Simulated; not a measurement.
This run works on a proposed trial structure, not on a known crystal.

Input and command of a plane-wave DFT calculation:

```yaml
crystal:
  lattice:
    - [0.0, 4.3457509483, 4.4153175454]
    - [2.4678380212, 0.0, 4.4153175454]
    - [2.4678380212, 4.3457509483, 0.0]
  atoms:
    - { symbol: Ti, position: [0.0, 0.0, 0.0] }
    - { symbol: Ge, position: [0.6568844652, 0.3431155348, 0.6568844652] }
    - { symbol: Ge, position: [0.0859883471, 0.4140116529, 0.0859883471] }
    - { symbol: Ge, position: [0.3431155348, 0.6568844652, 0.3431155348] }
    - { symbol: Ge, position: [0.4140116529, 0.0859883471, 0.4140116529] }
    - { symbol: W, position: [0.75, 0.75, 0.75] }
basis:
  ecutwfc: 420
kpoints:
  mp_grid: { grid: [8, 8, 8] }
hamiltonian:
  xc: pbe
scf:
  occupations: { method: gaussian, width: 0.1 }
output:
  forces: true
  stress: true
  eigenvalues: true
relax:
  adjacent_minimum: "off"
  f_tol: 0.01
  max_steps: 80
  cell: { stress_tol: 0.05 }
```

```bash
dft run input.yaml --threads 1 --pin off --max-ram 2560MiB --backend cpu --events-out ev --progress --plain --runs-dir out
```

Processor: Intel(R) Xeon(R) 6975P-C (Granite Rapids), 1 thread, on a host shared with other jobs.

**Question.** How long does it run, and how much memory does it take?

**Answer.** About 2.1 min, peak memory 0.69 GiB. It solves 50 bands at 95 k points (after reduction by symmetry) with about 1897 plane waves (on the last cell), in 33 SCF iterations over 5 ionic steps.
